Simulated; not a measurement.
# Structures of K2GeS2: which is lowest?

Plane-wave DFT with scalar-relativistic PAW potentials, cutoff 420 eV, Γ-centred meshes chosen by cell and gap, Gaussian smearing with energies taken to zero width. Every cell was relaxed (cell and atoms) in a run of its own, within the symmetry of its start. Functional: PBE.

Relaxed structures (starts from databases or built by putting these elements on another compound's sites):
A. I4/mmm, 5 atoms in the computed cell, a = 4.227 Å, c = 14.853 Å; sites (symmetry × multiplicity) K -4m2 × 4, Ge 4/mmm × 2, S 4mm × 4; start: built
B. Cmmm, 5 atoms in the computed cell, a = 7.651 Å, b = 10.206 Å, c = 3.774 Å; sites (symmetry × multiplicity) K m2m × 4, Ge mmm × 2, S 2mm × 4; start: built

Question: Rank them by energy. Could pressure change the order?

Answer:
| structure | group | E − E(lowest) (meV/atom) | V (Å³/atom) | gap on mesh (eV) |
| --- | --- | --- | --- | --- |
| B | Cmmm | 0.0 | 29.47 | 0.00 |
| A | I4/mmm | 570 | 26.54 | 0.16 |

B is lowest, 570 meV/atom under A. A is denser by 2.93 Å³/atom, so pressure favours it: ΔE/ΔV, with ΔE in eV and 1 eV/Å³ = 160.2 GPa, gives about 31 GPa for equal enthalpy if both cells were rigid; at such pressures compression changes ΔV much, so this is a scale only. Other structures may lie lower than all of these, and vibrations aren't counted.

Run times: of two timed runs behind this (PBE cell relaxation; inputs of 5 atoms), the shorter took 86 s of wall time and the longer 1.7 min, on one thread of Arm Neoverse V2. Launch command: `dft run input.yaml --threads 1 --pin off --max-ram 2560MiB --backend cpu --events-out ev --progress --plain --runs-dir out`. The hosts were shared with other jobs. The program was a development build.
